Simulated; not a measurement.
## Infrared modes and screening in MgSe (wurtzite)

Perturbation theory with PBEsol on the PBEsol cell, ground state and force constants on a 6×6×4 mesh. All values are calculated for a non-magnetic cell, which may be hypothetical.

The symmetry is P6_3mc (No. 186, hexagonal); a = 4.219 Å, c = 6.786 Å in the conventional setting, 26.15 Å³ an atom. Mg is surrounded by 4 Se at 2.57–2.58 Å; Se is surrounded by 4 Mg at 2.57–2.58 Å.

```cif
data_structure
_symmetry_space_group_name_H-M 'P6_3mc'
_symmetry_Int_Tables_number 186
_cell_length_a 4.2186
_cell_length_b 4.2186
_cell_length_c 6.7864
_cell_angle_alpha 90.000
_cell_angle_beta 90.000
_cell_angle_gamma 120.000
_cell_volume 104.59
loop_
_atom_site_label
_atom_site_type_symbol
_atom_site_symmetry_multiplicity
_atom_site_Wyckoff_symbol
_atom_site_fract_x
_atom_site_fract_y
_atom_site_fract_z
_atom_site_occupancy
Mg1 Mg 2 b 0.33333 0.66667 0.99776 1
Se1 Se 2 b 0.33333 0.66667 0.37724 1
```

Optical modes without the longitudinal term:
```csv
ω (cm⁻¹),degeneracy,"IR intensity, summed over the level ((D/Å)²/amu)"
54,2,0.00
160,1,0.00
260,1,9.55
268,2,0.00
272,2,17.49
289,1,0.00
```

The zone-centre optical frequencies run from 54 to 289 cm⁻¹, none imaginary (the rest of the zone wasn't tested). With the long-range field the highest mode reaches 335 cm⁻¹. The program warns that the force constants, and all that is formed from them, aren't settled on this k mesh. Of the real levels 2 are infrared active, the strongest at 272 cm⁻¹.

The electronic dielectric tensor ε∞ is 4.71 along x and y, 4.84 along z. With the ions relaxed, ε⁰ is 7.1 along x and y, 7.7 along z. Born charges, averaged over directions: Mg +1.90, Se -1.90 e.

For comparison, on the r2SCAN cell the mean ε∞ is 4.23 with r2SCAN (ground state on 6×6×4; least gap 3.35 eV), 4.66 with PBE (ground state on 6×6×4; least gap 2.66 eV).

Spin-orbit coupling is left out.

Cost: 8 timed runs behind this took 14 s to 5 min of wall time each (median 42 s), on 2 threads of Arm Neoverse N1. For example: PBEsol relaxation (4 atoms), 14 s; PBE relaxation (4 atoms), 25 s; PBE band structure (4 atoms), 29 s; r2SCAN single point (4 atoms), 40 s; r2SCAN relaxation (4 atoms), 45 s; PBEsol phonon run, 3.9 min. Launch command: `dft run input.yaml --threads 2 --pin off --max-ram 2211MiB --backend cpu --events-out ev --progress --plain --runs-dir out`. The times give a sense of scale, and aren't a controlled comparison. The hosts were shared with other jobs. The program was a development build.
